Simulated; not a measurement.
# Two runs on YbN

The structure comes from a relaxation in the same program, started in the rocksalt type, and has space group Fm-3m. Whether it is a known phase or the ground state wasn't checked.

First run: DFT, PBE, all-electron LAPW, scalar-relativistic.

Command: `dft run input.yaml --threads 1 --pin off --max-ram 2048MiB --backend cpu --events-out ev --progress --plain --runs-dir out` The run took 28 s on 1 thread of Arm Neoverse V2, on a shared host, peak memory 0.44 GiB.

```yaml
crystal:
  lattice:
    - [0.0, 2.4004714609, 2.4004714609]
    - [2.4004714609, 0.0, 2.4004714609]
    - [2.4004714609, 2.4004714609, 0.0]
  atoms:
    - { symbol: Yb, position: [0.0, 0.0, 0.0] }
    - { symbol: "N", position: [0.5, 0.5, 0.5] }
kpoints:
  mp_grid: { grid: [14, 14, 14] }
scf:
  occupations: { method: fermi_dirac, width: 0.08 }
hamiltonian:
  xc: pbe
  pseudopotentials: { kind: all_electron, lapw: { basis_error: 0.003 } }
output:
  forces: true
  stress: true
  eigenvalues: true
```

Result: converged; pressure 0.03 GPa; 15 SCF iterations.

Where the f shell is localised, expect the real compound to differ from this run without U.

No spin–orbit coupling, which matters for the heavy atoms here.

The input is then changed:

```diff
@@ -11,4 +11,5 @@
 scf:
   occupations: { method: fermi_dirac, width: 0.08 }
+  mixing: { algorithm: msr1, beta: 0.9, ndim: 4 }
 hamiltonian:
   xc: pbe
```

Q: What does the second run give?

A: It converged; energy at zero smearing 0.0 meV/atom from the first run; pressure 0.03 GPa; 20 SCF iterations.
